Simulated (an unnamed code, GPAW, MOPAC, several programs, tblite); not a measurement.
# PSb (puckered monolayer) from semi-empirical methods to plane-wave DFT

A free-standing puckered monolayer of PSb, relaxed with r2SCAN in the unnamed code, was computed with several methods. The sheet's in-plane cell has a = 4.733 Å, b = 3.802 Å (γ = 90.0°), and its outermost atoms lie 2.75 Å apart along the normal. Around P lie 1 P at 2.19 Å and 2 Sb at 2.57 Å; around Sb lie 2 P at 2.57 Å and 1 Sb at 2.90 Å. Note: simulated data, non-magnetic, for a generated structure that need not be the stable one.

```yaml
crystal:
  lattice:
    - [4.73299, 0.00000, 0.00000]
    - [0.00000, 3.80161, 0.00000]
    - [0.00000, 0.00000, 29.43623]
  atoms:
    - { symbol: P, position: [0.04177, 0.00000, 0.35938] }
    - { symbol: Sb, position: [0.40273, 0.50000, 0.36950] }
    - { symbol: Sb, position: [0.59727, 0.50000, 0.27596] }
    - { symbol: P, position: [0.95823, 0.00000, 0.28608] }
```
Periodic in the plane only; c spans the vacuum.

Gaps and times are for a single point on this cell. Times are rough, from shared hosts (Arm Neoverse N1), and each method has its own mesh and cell size. PM7 (MOPAC): levels, charges or heat of formation failed a check of plausibility, so no values are given. PM6 (MOPAC), PM7 (MOPAC), GFN1-xTB (tblite) treat a cluster of cells at its zone centre, which samples few k points: where these miss a band edge, the gap comes out too large for that reason alone. Gaps from k meshes are read at a limited set of points (mesh, symmetry points, PBE's band edges), so each method's own least gap may be somewhat smaller. xTB and the PM methods were fitted mostly to molecules, and can miss a solid's gap by electronvolts. Minimal bases can be far off for gaps. d marks a direct gap, i an indirect one (no mark: not told apart).

| method | kind | gap (eV) | atoms computed | processor time |
| --- | --- | --- | --- | --- |
| GFN1-xTB (tblite) | tight binding | 1.40 | 24 | – |
| PM6 (MOPAC) | semi-empirical | 6.58 | 24 | – |
| light PBE (260 eV and a coarse mesh) | light plane-wave | 0.55 i | 4 | 9 s |
| PBE/single zeta (GPAW) | small basis | 0.68 d | 4 | – |
| PM7 (MOPAC) | semi-empirical | – | 24 | – |
| PBE | semilocal | 0.57 i | 4 | 40 s |
| r2SCAN | semilocal | 0.72 i | 4 | 110 s |

Against r2SCAN (0.72 eV) and with closed or daggered gaps left aside, the nearest gap at the points sampled is that of PBE/single zeta (GPAW) (-0.04 eV) and the farthest that of PM6 (MOPAC) (+5.86 eV). r2SCAN is only a yardstick of convenience: semilocal gaps usually lie below measured ones, which GLLB-SC and hybrids aim to mend.

Runs without a result: GFN2-xTB (tblite) (single point), GLLB-SC (GPAW) (single point).

No spin-orbit coupling is included; it can move band edges with weight on the heavy atoms by tenths of an eV.
